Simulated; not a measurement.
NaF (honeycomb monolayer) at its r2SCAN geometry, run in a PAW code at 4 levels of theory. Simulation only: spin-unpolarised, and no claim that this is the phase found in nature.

The LDA input:
```yaml
crystal:
  lattice:
    - [3.6864336691, 0.0, 0.0]
    - [-1.8432168346, 3.1925452068, 0.0]
    - [0.0, 0.0, 24.6]
  atoms:
    - { symbol: Na, position: [0.3333333333, 0.6666666667, 0.3333333333] }
    - { symbol: F, position: [0.6666666667, 0.3333333333, 0.3333333333] }
  periodic: [true, true, false]
kpoints:
  mp_grid: { grid: [12, 12, 1] }
  band_path:
    path: [[0.0, 0.0, 0.0], [0.5, 0.0, 0.0], [0.3333333333, 0.3333333333, 0.0]]
    npoints: 1
hamiltonian:
  xc: lda
scf:
  occupations: { method: fixed }
  n_extra_bands: 4
output:
  forces: true
  stress: true
  eigenvalues: true
```

Main results, then, where recorded, the levels near the gap in eV from the Fermi energy (columns number the bands from 0), one row a point of the path (Γ, M, K):
```
Crystal: 2 atoms, lattice volume = 289.520 Å³
Symmetry: 12 space group operations
Space group: P-6m2 (ITA 187)
```
```
Basis set: ecut = 420 eV, 5687 PW (Γ)
k-points: 19 of 144 (time reversal used)
SCF converged after 7 iterations
Free energy (F): -2262.416550 eV
Fermi energy:    -7.218827 eV
--- 2D stress c σ (N/m, compression-positive) ---
       -0.771120       0.000000       0.000000
        0.000000      -0.771120       0.000000
        0.000000       0.000000       0.000000
  P = ½ c Tr σ = -0.7711 N/m
```
```tsv
band_4	band_5	band_6	band_7	band_8	band_9	band_10
-18.217	-0.166	-0.123	-0.123	5.611	6.875	7.477
-17.711	-0.689	-0.133	-0.018	9.300	9.596	9.900
-17.661	-0.482	-0.410	0.000	10.022	10.567	11.016
```

With LDA the valence top lies at K and the conduction bottom at Γ, 5.61 eV higher; the smallest vertical gap, at Γ, is 5.73 eV.

Q: Another run on the same cell gave
```
Basis set: ecut = 500 eV, 7385 PW (Γ)
k-points: 19 of 144 (time reversal used)
SCF converged after 7 iterations
Free energy (F): -2300.751317 eV
Fermi energy:    -7.274161 eV
--- 2D stress c σ (N/m, compression-positive) ---
        0.029320       0.000000       0.000000
        0.000000       0.029320       0.000000
        0.000000       0.000000       0.000000
  P = ½ c Tr σ = 0.0293 N/m
```
```tsv
band_4	band_5	band_6	band_7	band_8	band_9	band_10
-19.751	-0.148	-0.086	-0.086	6.364	7.240	7.642
-18.935	-0.600	-0.094	-0.016	10.066	10.356	10.491
-18.877	-0.406	-0.351	0.000	10.861	11.386	11.670
```
Which level of theory and mesh gave it?

A: It is r2SCAN, on 12×12×1; the blocks that differ from the first input, but for the band path:
```yaml
hamiltonian:
  xc: r2scan
```
r2SCAN gives an indirect gap of 6.36 eV, from K to Γ; the least direct gap is 6.45 eV at Γ. The mean stress is close to zero (0.03 N/m).

Q: In the first input these blocks are replaced (the band path and keys that only write files left aside):
```yaml
kpoints:
  mp_grid: { grid: [6, 6, 1] }
hamiltonian:
  xc: r2scanh
```
What comes out?

A:
```
Basis set: ecut = 500 eV, 7385 PW (Γ)
k-points: 7 of 36 (time reversal used)
Exchange kernel: α = 0.1000, full range, Wigner–Seitz truncation, v(0) = 16377.7289 eV·Å³, q-mesh 6×6×1
hybrid outer 1: dexx = +2.124e-4 eV, tail = 2.28e-7 eV
hybrid outer 2: dexx = +8.925e-10 eV, tail = 1.81e-9 eV, Δε = 2.81e-4 eV
hybrid SCF converged: 2 outer / 9 inner (+2 warm-up)
Free energy (F): -2300.479059 eV
Fermi energy:    -7.997432 eV
--- 2D stress c σ (N/m, compression-positive) ---
       -0.069699       0.000000       0.000000
        0.000000      -0.069699       0.000000
        0.000000       0.000000       0.000000
  P = ½ c Tr σ = -0.0697 N/m
```
```tsv
band_4	band_5	band_6	band_7	band_8	band_9	band_10
-20.211	-0.145	-0.094	-0.094	7.271	8.030	8.393
-19.399	-0.613	-0.103	-0.016	10.987	11.239	11.341
-19.340	-0.418	-0.362	0.000	11.813	12.285	12.527
```
With r2SCANh the valence top lies at K and the conduction bottom at Γ, 7.27 eV higher; the smallest vertical gap, at Γ, is 7.37 eV. The mean stress, -0.1 N/m, is small, and the program warns that its thresholds are loose for a hybrid's stress.

Q: Another run on the same cell gave
```
Basis set: ecut = 420 eV, 5687 PW (Γ)
k-points: 7 of 36 (time reversal used)
hybrid outer 1: dexx = +3.594e-3 eV, tail = 9.60e-6 eV
hybrid outer 2: dexx = +1.156e-7 eV, tail = 1.69e-8 eV, Δε = 2.57e-3 eV
hybrid SCF converged: 2 outer / 12 inner (+2 warm-up)
Free energy (F): -2296.958753 eV
Fermi energy:    -8.356735 eV
--- 2D stress c σ (N/m, compression-positive) ---
        0.123379       0.000000       0.000000
        0.000000       0.123379       0.000000
        0.000000       0.000000       0.000000
  P = ½ c Tr σ = 0.1234 N/m
```
```tsv
band_4	band_5	band_6	band_7	band_8	band_9	band_10
-20.164	-0.150	-0.115	-0.115	7.301	8.150	8.683
-19.510	-0.654	-0.127	-0.016	11.079	11.202	11.370
-19.453	-0.460	-0.388	0.000	11.960	12.236	12.509
```
Which level of theory and mesh gave it?

A: It is HSE06, judged by the exchange loop and the size of the gap (a near hybrid could fit too), on 6×6×1; the blocks that differ from the first input, but for the band path:
```yaml
kpoints:
  mp_grid: { grid: [6, 6, 1] }
hamiltonian:
  xc: hse06
```
The HSE06 gap is indirect, 7.30 eV (K to Γ), below the direct gap of 7.42 eV at Γ. The mean stress, +0.1 N/m, is small, and the program warns that its thresholds are loose for a hybrid's stress.

Small level splittings and stresses of the hybrids carry the error of their coarser meshes.

Totals of different functionals can't be compared.

The meshes of the hybrids are coarse, so their gaps aren't converged to the digits shown.

Run times: 7 timed runs behind this (inputs of 2 atoms) needed 4.3 to 34 s of wall time each (median 21 s), on 2 threads of AMD EPYC 7R13 (Zen 3), plus one NVIDIA H100 GPU for 4 of the runs. For example: LDA single point, 4.3 s on 2 threads; r2SCAN single point, 10 s on 2 threads; r2SCAN relaxation, 21 s on one NVIDIA H100 GPU, with 2 threads; r2SCANh single point, 23 s on one NVIDIA H100 GPU, with 2 threads; HSE06 single point, 27 s on one NVIDIA H100 GPU, with 2 threads. Each time covers all that its run computed. The hosts were shared, so the times are rough. The program was a development build.
